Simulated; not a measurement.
Theory: DFT PBE, scalar-relativistic, plane waves, PAW. All cells share a 420 eV cutoff and Γ-centred k meshes spaced at most about 0.3 Å⁻¹ (2π included). No spin polarisation in the final relaxations.

Energies over the elements count from the elements' standard structures at the same level (N₂ as a molecule), with no fitted energy shifts.

A relaxed structure of InCuC4N4 has 22.56 Å³/atom, +0.416 eV/atom against the elements, a gap of 3.17 eV on its mesh:

```
In Cu C N
1.0
     6.08792    0.00000    0.00000
     0.00000    6.08792    0.00000
     0.00000    0.00000    6.08792
In Cu C N
1 1 4 4
Direct
  0.00000 0.00000 0.00000
  0.50000 0.50000 0.50000
  0.20503 0.20503 0.20503
  0.20503 0.79497 0.79497
  0.79497 0.20503 0.79497
  0.79497 0.79497 0.20503
  0.31540 0.31540 0.31540
  0.31540 0.68460 0.68460
  0.68460 0.31540 0.68460
  0.68460 0.68460 0.31540
```

Question: Ga takes the place of In on the same sites, and the cell is relaxed. What changes?

Answer: GaCuC4N4 has a = 5.864 Å: 20.16 Å³/atom, +0.333 eV/atom against the elements, a gap of 3.16 eV on its mesh. The volume per atom changes by -10.6 % and the formation energy by -0.083 eV/atom (from unrounded values). The gap narrows by 0.01 eV. Covalent radii: In 1.42 Å, Ga 1.22 Å; electronegativities 1.78 and 1.81. The cell follows the size of the atom. Around Ga lie 4 C at 1.97 Å; Cu is surrounded by 4 N at 1.95 Å; C has 1 N at 1.16 Å and 1 Ga at 1.97 Å; around N lie 1 C at 1.16 Å and 1 Cu at 1.95 Å.

```yaml
crystal:
  lattice:
    - [5.86390, 0.00000, 0.00000]
    - [0.00000, 5.86390, 0.00000]
    - [0.00000, 0.00000, 5.86390]
  atoms:
    - { symbol: Ga, position: [0.00000, 0.00000, 0.00000] }
    - { symbol: Cu, position: [0.50000, 0.50000, 0.50000] }
    - { symbol: C, position: [0.19369, 0.19369, 0.19369] }
    - { symbol: C, position: [0.19369, 0.80631, 0.80631] }
    - { symbol: C, position: [0.80631, 0.19369, 0.80631] }
    - { symbol: C, position: [0.80631, 0.80631, 0.19369] }
    - { symbol: N, position: [0.30818, 0.30818, 0.30818] }
    - { symbol: N, position: [0.30818, 0.69182, 0.69182] }
    - { symbol: N, position: [0.69182, 0.30818, 0.69182] }
    - { symbol: N, position: [0.69182, 0.69182, 0.30818] }
```

The two cells were relaxed from separate starts that ended on the same group and sites; neither need be the stable form of its compound. Kohn–Sham gaps at this level usually fall short of measured ones. The reference form of C is held partly by dispersion forces, which this level lacks. Cells relaxed within their symmetry can be saddle points.

The contraction on replacing In with Ga sits almost entirely in the metal-carbon links. The two sets of coordinates give practically the same C-N and Cu-N distances, so the cyanide groups act as stiff struts and the cell edge follows the radius of the trivalent metal. With nearly equal electronegativities, size is the natural explanation. The lower formation energy of the Ga compound probably reflects stronger, shorter Ga-C bonds. Both compounds nevertheless lie above the elements, as is plausible for cyanides measured against the very stable N₂ molecule and elemental carbon.

The almost unchanged gap suggests band edges dominated by states common to both compounds, probably filled Cu 3d mixed with cyanide levels below and cyanide π* above, although opposing shifts could also cancel. Both cells have carbon bound to the trivalent metal and nitrogen to copper; since soft Cu(I) often favours the carbon end, the preferred cyanide orientation remains open without the reversed arrangement.

Timing: of two of the runs behind this (PBE cell relaxation; inputs of 10 atoms), the shorter took 9.4 s of wall time and the longer 22 s, on one thread of AMD EPYC 9R14 (Zen 4) or AMD EPYC 9R45 (Zen 5). Launch command: `dft run input.yaml --threads 1 --pin off --max-ram 2560MiB --backend cpu --events-out ev --progress --plain --runs-dir out`. The hosts were shared, so the times are rough. The program was a development build.
